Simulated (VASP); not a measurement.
GeSe2, 3 atoms in the cell. Symmetry: R-3m, No. 166, trigonal system. Conventional cell: a = 3.629 Å, b = 3.629 Å, c = 21.169 Å, α = 90.00°, β = 90.00°, γ = 120.00°. Ge (site symmetry -3m) is surrounded by 6 Se at 2.59 Å. Around Se (site symmetry 3m) lie 3 Ge at 2.59 Å. The cell was built by a generator and needn't be a form met in nature.

| Item | Value |
| --- | --- |
| Program | VASP 6.6.1 |
| Task | relaxation of cell and atoms |
| Functional | PBE |
| Potentials or basis | VASP PAW PBE potentials, release 64 (Ge_d, Se) |
| Cutoff | 520 eV |
| k mesh | 11 × 11 × 11 |
| Occupations | gaussian, width 0.1 eV |
| Spin | no spin polarisation |
| Further INCAR settings | ALGO = Normal; EDIFF = 1e-07; IBRION = 2; POTIM = 0.3; EDIFFG = -0.005; NSW = 60; ISIF = 3 |

Potentials or basis: VASP PAW PBE potentials, release 64 (Ge_d, Se).

Command:

```console
$ cat potpaw_PBE.64/Ge_d/POTCAR potpaw_PBE.64/Se/POTCAR > POTCAR
$ mpirun -np 4 vasp_std > vasp.out
```

Hardware: 4 MPI ranks on Intel(R) Xeon(R) 6975P-C (Granite Rapids) (shared host).

Q: Estimate the wall time of this run.

A: Run time: 17 min on 4 MPI ranks on Intel(R) Xeon(R) 6975P-C (Granite Rapids), on a shared host, peak memory 0.63 GiB a rank. Counts: scf iterations 149, k points 146, ion steps 23.
